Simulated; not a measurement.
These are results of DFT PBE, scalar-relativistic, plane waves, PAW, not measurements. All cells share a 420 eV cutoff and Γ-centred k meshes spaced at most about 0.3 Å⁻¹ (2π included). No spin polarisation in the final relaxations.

All energies are static (0 K, no zero-point motion).

Compare these two cells of BeH₂, each relaxed at this level.

1.

```yaml
crystal:
  lattice:
    - [6.88074, 0.00000, 0.00000]
    - [-3.44037, 5.95889, 0.00000]
    - [0.00000, 0.00000, 4.47076]
  atoms:
    - { symbol: Be, position: [0.88115, 0.35572, 0.25000] }
    - { symbol: Be, position: [0.35572, 0.88115, 0.75000] }
    - { symbol: Be, position: [0.52543, 0.64428, 0.75000] }
    - { symbol: Be, position: [0.11885, 0.47457, 0.75000] }
    - { symbol: Be, position: [0.64428, 0.52543, 0.25000] }
    - { symbol: Be, position: [0.47457, 0.11885, 0.25000] }
    - { symbol: H, position: [0.00000, 0.33916, 0.00000] }
    - { symbol: H, position: [0.00000, 0.33916, 0.50000] }
    - { symbol: H, position: [0.86507, 0.55335, 0.25000] }
    - { symbol: H, position: [0.68828, 0.13493, 0.25000] }
    - { symbol: H, position: [0.55335, 0.86507, 0.75000] }
    - { symbol: H, position: [0.13493, 0.68828, 0.75000] }
    - { symbol: H, position: [0.33916, 0.00000, 0.50000] }
    - { symbol: H, position: [0.33916, 0.00000, 0.00000] }
    - { symbol: H, position: [0.31172, 0.44665, 0.75000] }
    - { symbol: H, position: [0.66083, 0.66083, 0.50000] }
    - { symbol: H, position: [0.66083, 0.66083, 0.00000] }
    - { symbol: H, position: [0.44665, 0.31172, 0.25000] }
```

2.

```yaml
crystal:
  lattice:
    - [6.74950, 0.00000, 0.00000]
    - [-3.37475, 5.84524, 0.00000]
    - [0.00000, 0.00000, 4.15585]
  atoms:
    - { symbol: Be, position: [0.61147, 0.00604, 0.99372] }
    - { symbol: Be, position: [0.99396, 0.60543, 0.66038] }
    - { symbol: Be, position: [0.39457, 0.38853, 0.32705] }
    - { symbol: Be, position: [0.38853, 0.99396, 0.49372] }
    - { symbol: Be, position: [0.00604, 0.39457, 0.16038] }
    - { symbol: Be, position: [0.60543, 0.61147, 0.82705] }
    - { symbol: H, position: [0.48229, 0.07837, 0.80435] }
    - { symbol: H, position: [0.51771, 0.92163, 0.30435] }
    - { symbol: H, position: [0.83920, 0.19358, 0.00154] }
    - { symbol: H, position: [0.64561, 0.83920, 0.83487] }
    - { symbol: H, position: [0.16080, 0.80642, 0.50154] }
    - { symbol: H, position: [0.92163, 0.40392, 0.47102] }
    - { symbol: H, position: [0.07837, 0.59608, 0.97102] }
    - { symbol: H, position: [0.80642, 0.64561, 0.66820] }
    - { symbol: H, position: [0.35439, 0.16080, 0.33487] }
    - { symbol: H, position: [0.19358, 0.35439, 0.16820] }
    - { symbol: H, position: [0.59608, 0.51771, 0.13769] }
    - { symbol: H, position: [0.40392, 0.48229, 0.63769] }
```

Question: Which form is favoured at zero pressure, and by what margin per atom?

Answer: Cell 1 is lower, by 21 meV/atom. Cell 1 has space group P-62c (No. 190), 10.2 Å³/atom and a gap of 5.51 eV on its mesh; cell 2 has space group P6_5 (No. 170), 9.1 Å³/atom and a gap of 6.06 eV. The lower one is the more open, so pressure narrows the difference. In cell 1, around Be lie 4 H at 1.42–1.43 Å; H on a site of symmetry 2 has 2 Be at 1.42 Å; around H on a site of symmetry m lie 2 Be at 1.42–1.43 Å. In cell 2, Be is surrounded by 4 H at 1.42–1.43 Å; H on its first site is surrounded by 2 Be at 1.43 Å; H on its second site has 2 Be at 1.42 Å. Both come from invented guesses. A third cell relaxed alike, in Cc, lies 15 meV/atom below the lower of the two; the P-62c cell fell into it when its atoms were moved at random. The part of the Crystallography Open Database at hand lists BeH2 in space group No. 72, which no cell shown has.

Kohn–Sham gaps at this level usually fall short of measured ones. With hydrogen, zero-point motion can shift such differences by 10 meV/atom or more. Cells relaxed within their symmetry can be saddle points; a later kick test found a lower structure for BeH2 P-62c.

Time and hardware: 3 of the runs behind this (PBE cell relaxation; inputs of 18 atoms) took 31 to 65 s of wall time each, on one thread of Arm Neoverse V1 or Arm Neoverse V2. Launch command: `dft run input.yaml --threads 1 --pin off --max-ram 2560MiB --backend cpu --events-out ev --progress --plain --runs-dir out`. The hosts were shared, and the program was a development build.
